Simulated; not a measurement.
# LaSb: the change of energy above given cell and pressure with volume ratio

Plane-wave density functional theory, PAW datasets, Gaussian smearing 0.05 eV: equation of state, the given cell scaled in volume with shape and atoms relaxed at each volume. The results are calculated, by an electronic-structure code.

The cell before it is scaled or strained (space group Fm-3m, No. 225):
```
CELL_PARAMETERS angstrom
0.00000 3.27450 3.27450
3.27450 0.00000 3.27450
3.27450 3.27450 0.00000
ATOMIC_POSITIONS crystal
La 0.50000 0.50000 0.50000
Sb 0.00000 0.00000 0.00000
```

Settings of every row: paw set soft_2; functional PBE; spin treatment none; moment partition spheres; spin axis none; wave cutoff 420 eV; k mesh 10x10x10; symmetry use detected.

Atom hubbard u: 0 on all atoms.

| row | volume ratio | V (Å³/atom) | energy above given cell (meV per atom) | pressure (GPa) |
| --- | --- | --- | --- | --- |
| 1 | 0.945 | 33.18 | 19.04 | 3.318 |
| 2 | 0.96 | 33.706 | 9.8 | 2.318 |
| 3 | 0.98 | 34.409 | 2.36 | 1.098 |
| 4 | 1 | 35.111 | 0 | -0.002 |
| 5 | 1.02 | 35.813 | ? | ? |
| 6 | 1.04 | 36.515 | 8.56 | -1.876 |
| 7 | 1.07 | 37.569 | 24.8 | -3.044 |
| 8 | 1.1 | 38.622 | 48.17 | -4.051 |

Question: what energy above given cell and pressure should row 5 give?

Worked fit of energy above given cell. Take u = (V_r/V)^(2/3) − 1 with V_r = 35.111 Å³ an atom, which is twice the finite (Eulerian) strain; such expansions in the strain, on which the Birch-Murnaghan equation of state is built, carry the rest volume and the bulk modulus. The shown rows have u = 0.03843, 0.0276, 0.01356, 0, -0.0258, -0.04411, -0.06156. Least squares give energy above given cell = 0.01 − 1.03 × u + 12826.5 × u² + 2219 × u³ meV per atom; a parabola predicts inner rows, each left out in turn, worse (root mean square 0.086 against 0.03 meV per atom). The rows lie off it by 0.00, 0.00, 0.00, -0.01, 0.02, -0.02, 0.01. Its lowest point lies at u = 0.0000, or V = 35.11 Å³ an atom, and the curvature there gives the bulk modulus with shape and atoms relaxed, B = (4/9)(1 + u)² E″(u)/V = 52 GPa. The withheld row has u = -0.01311, so the fit gives 0.01 − 1.03 × (-0.01311) + 12826.5 × (-0.01311)² + 2219 × (-0.01311)³ = 2.22 meV per atom.

The calculation gave 2.23 meV per atom. The fit lies 0.01 meV per atom (0.021 % of the column's range) below it, one unit of the last digit.

Worked fit of pressure. Take u = (V_r/V)^(2/3) − 1 with V_r = 35.111 Å³ an atom, which is twice the finite (Eulerian) strain; such expansions in the strain, on which the Birch-Murnaghan equation of state is built, carry the rest volume and the bulk modulus. The shown rows have u = 0.03843, 0.0276, 0.01356, 0, -0.0258, -0.04411, -0.06156. Least squares give pressure = 0 + 77.95 × u + 210.78 × u² + 215.1 × u³ GPa; a parabola predicts inner rows, each left out in turn, worse (root mean square 0.0084 against 0.0036 GPa). The rows lie off it by -0.001, 0.001, 0.002, -0.002, -0.001, 0.003, -0.001. The pressure vanishes at u = 0.0000, or V = 35.11 Å³ an atom, and there the bulk modulus with shape and atoms relaxed is B = −V dP/dV = (2/3)(1 + u) dP/du = 52 GPa. The withheld row has u = -0.01311, so the fit gives 0 + 77.95 × (-0.01311) + 210.78 × (-0.01311)² + 215.1 × (-0.01311)³ = -0.986 GPa.

The calculation gave -0.99 GPa. The fit lies 0.004 GPa (0.054 % of the column's range) above it; its largest miss of a shown row is 0.003 GPa.

Time and hardware: 8 of the runs behind this (PBE single point; inputs of 2 atoms) took 3.2 to 20 s of wall time each (median 4.4 s), on 2 threads of Arm Neoverse N1. Launch command: `dft run input.yaml --threads 2 --pin off --max-ram 3072MiB --backend cpu --events-out ev --progress --plain --runs-dir out`. The hosts were shared with other jobs. The program was a development build.
